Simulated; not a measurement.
# KAlH₄: Quadrupolar parameters

The cell is a computed structure from the Materials Project (it need not be an observed phase), its atoms then relaxed with PBE in this cell.

Space group Pnma (No. 62); a = 8.7681, b = 5.7201, c = 7.2713 Å.

| site | Wyckoff | site symmetry | x | y | z |
| --- | --- | --- | --- | --- | --- |
| K | 4c | .m. | 0.8242 | 0.7500 | 0.8352 |
| Al | 4c | .m. | 0.5703 | 0.2500 | 0.8206 |
| H9 | 8d | 1 | 0.9201 | 0.9799 | 0.1876 |
| H17 | 4c | .m. | 0.7178 | 0.2500 | 0.9570 |
| H21 | 4c | .m. | 0.0900 | 0.7500 | 0.4333 |

One atom of each set is listed.

Method: Kohn–Sham DFT, r2SCAN, plane waves and PAW, scalar-relativistic, 500 eV cutoff, Γ-centred 3×5×4 k-points, Fermi–Dirac smearing 0.02 eV.

V_zz is the principal component of the electric field gradient with the largest magnitude, η = (V_xx − V_yy)/V_zz and C_Q = eQV_zz/h.

39K: I = 3/2, Q = 60.30 mb; ²⁷Al: I = 5/2, Q = 146.6 mb; 2H: I = 1, Q = 2.858 mb. Quadrupole moments are those of Pyykkö's year-2017 table.

Question: Which values are expected at the nuclei?

Answer: 

```json
{"site": "K", "atoms": "4", "first shell": "10 H at 2.66–3.14 Å", "V_xx, V_yy, V_zz (10²¹ V/m²)": "0.13, 0.55, -0.68", "η": "0.62", "C_Q (MHz)": "-0.991"}
{"site": "Al", "atoms": "4", "first shell": "4 H at 1.63 Å", "V_xx, V_yy, V_zz (10²¹ V/m²)": "0.062, 0.30, -0.36", "η": "0.65", "C_Q (MHz)": "-1.27"}
{"site": "H9", "atoms": "8", "first shell": "1 Al at 1.63 Å; also 3 K at 2.73–3.00 Å", "V_xx, V_yy, V_zz (10²¹ V/m²)": "-0.41, -0.44, 0.85", "η": "0.04", "C_Q (MHz)": "0.059"}
{"site": "H17", "atoms": "4", "first shell": "1 Al at 1.63 Å; also 3 K at 2.77–3.14 Å", "V_xx, V_yy, V_zz (10²¹ V/m²)": "-0.42, -0.45, 0.87", "η": "0.04", "C_Q (MHz)": "0.060"}
{"site": "H21", "atoms": "4", "first shell": "1 Al at 1.63 Å; also 1 K at 2.66 Å", "V_xx, V_yy, V_zz (10²¹ V/m²)": "-0.50, -0.50, 0.99", "η": "0.00", "C_Q (MHz)": "0.069"}
```

At H9, H17 and H21 V_zz points along its bond to Al (within 2°) in each case.

With these PAW files V_zz is typically within 2 to 3 % of all-electron values, but misses above 10 % occur on Al.

Run time: the run behind this (24 atoms in its input) needed 26 s of wall time on 4 threads of Intel Xeon Platinum 8259CL (Skylake/Cascade Lake), with a peak memory of 1.7 GiB. Launch command: `dft run input.yaml --threads 4 --pin off --max-ram 10240MiB --backend cpu --events-out ev --progress --plain --runs-dir out`. The host was shared with other jobs. The program was a development build.
